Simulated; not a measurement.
**BeI2 (CdI2 type) under strain**

BeI2 in the CdI2 structure, relaxed with r2SCAN+rVV10. It is trigonal, P-3m1 (No. 164); conventional cell a = 3.833 Å, c = 6.658 Å, 28.24 Å³ an atom. Be has 6 I at 2.68 Å; I has 3 Be at 2.68 Å.

The axes x, y and z are those of this cell:
```xyz
3
Lattice="3.8331 0.0000 0.0000 -1.9165 3.3195 0.0000 0.0000 0.0000 6.6576" Properties=species:S:1:pos:R:3 pbc="T T T"
Be    0.0000    0.0000    0.0000
I     0.0000    2.2130    1.5152
I     1.9165    1.1065    5.1425
```

Unstrained: PBE gives an indirect gap of 2.405 eV, from k = (0, 0.130, -0.104) to k = (0, 0.484, 0.323); the least direct gap is 2.976 eV at k = (1/2, 0, 0.200). r2SCAN gives an indirect gap of 2.809 eV, from k = (0, 0.130, -0.104) to k = (0, 0.484, 0.323); the least direct gap is 3.390 eV at k = (1/2, 0, 0.200). HSE06 gives an indirect gap of 3.218 eV, from k = (0, 0.130, -0.104) to k = (0, 0.484, 0.323); the least direct gap is 3.823 eV at k = (1/2, 0, 0.200). Meshes: PBE 12×12×4, r2SCAN 12×12×4, HSE06 6×6×4. Strains are changes of length per length. After each strain the atoms were relaxed again with r2SCAN+rVV10 within the symmetry that the strain leaves, so tilts or polar shifts that break it weren't tested; points keep the names that they have in the unstrained zone. The cell comes from a prototype generator: it can be a known phase or a hypothetical one. Spin polarisation is off.

Changes of the least gap in eV (an overlap counts as a negative gap):
```json
{"strain": "isotropic -5.0 % on every length", "volume change (%)": "-14.3", "space group": "P-3m1", "PBE": "-0.313", "r2SCAN": "-0.314", "HSE06": "-0.335"}
{"strain": "epitaxial -1.0 % in the xy plane, free normal strain +0.50 %", "volume change (%)": "-1.5", "space group": "P-3m1", "PBE": "-0.052", "r2SCAN": "-0.053", "HSE06": "-0.054"}
{"strain": "uniaxial +4.0 % along z", "volume change (%)": "+4.0", "space group": "P-3m1", "PBE": "+0.011", "r2SCAN": "+0.008", "HSE06": "+0.012"}
{"strain": "isotropic +1.0 % on every length", "volume change (%)": "+3.0", "space group": "P-3m1", "PBE": "+0.050", "r2SCAN": "+0.049", "HSE06": "+0.053"}
{"strain": "uniaxial +4.0 % along x", "volume change (%)": "+4.0", "space group": "C2/m", "PBE": "-0.061", "r2SCAN": "-0.085", "HSE06": "-0.067"}
```

Isotropic -5.0 % on every length. HSE06: the gap goes from 3.218 to 2.883 eV (-0.335 eV); the edges go from (0, 0.130, -0.104) → (0, 0.484, 0.323) to (0, 0.115, -0.120) → (0, 0.477, 0.339). Stress change with PBE, compression positive: xx +7.66, yy +7.66, zz +3.56 GPa.

Epitaxial -1.0 % in the xy plane, free normal strain +0.50 %. HSE06: the gap goes from 3.218 to 3.164 eV (-0.054 eV); the edges go from (0, 0.130, -0.104) → (0, 0.484, 0.323) to (0, 1/8, -0.107) → (0, 0.484, 1/3). Stress change with PBE, compression positive: xx +1.05, yy +1.05, zz 0.00 GPa.

Uniaxial +4.0 % along z, other directions held. HSE06: the gap goes from 3.218 to 3.230 eV (+0.012 eV); the edges go from (0, 0.130, -0.104) → (0, 0.484, 0.323) to (0, 1/8, -0.104) → (0, 0.490, 0.344). Stress change with PBE, compression positive: xx -0.15, yy -0.15, zz -0.74 GPa.

Isotropic +1.0 % on every length. HSE06: the gap goes from 3.218 to 3.271 eV (+0.053 eV); the edges go from (0, 0.130, -0.104) → (0, 0.484, 0.323) to (0, 0.135, -0.099) → (0, 0.484, 0.318). Stress change with PBE, compression positive: xx -1.01, yy -1.01, zz -0.33 GPa.

Uniaxial +4.0 % along x, other directions held. HSE06: the gap goes from 3.218 to 3.151 eV (-0.067 eV); the edges go from (0, 0.130, -0.104) → (0, 0.484, 0.323) to (-1/8, 0.010, 0.008) → (0, 0.487, 1/6). Stress change with PBE, compression positive: xx -1.72, yy -1.44, zz -0.16, yz -0.07 GPa.

Spin-orbit coupling is left out, which matters wherever the heavy atoms make up the band edges.

Where an edge lies off the special points, it is a point of the mesh or the k point where a search put PBE's edge or least direct gap, reused for the other functionals, whose own edges may lie a little apart.

Coordinates of k points refer to the reciprocal vectors of the primitive cell of the runs.

The meshes of the hybrids are coarse, so their gaps aren't converged to the digits shown.

Wall-clock times with 3 atoms in the input: PBE single point (6 runs), 4 to 9.8 s each; r2SCAN single point (6 runs), 8.2 to 22 s each; HSE06 single point (6 runs), 2.9 to 4.6 min each. They ran on 4 threads of Intel Xeon at 2.5 GHz (Skylake/Cascade Lake). Launch command: `dft run input.yaml --threads 4 --pin off --max-ram 4608MiB --backend cpu --events-out ev --progress --plain --runs-dir out`. This isn't a like-for-like benchmark. The hosts were shared with other jobs. The program was a development build.
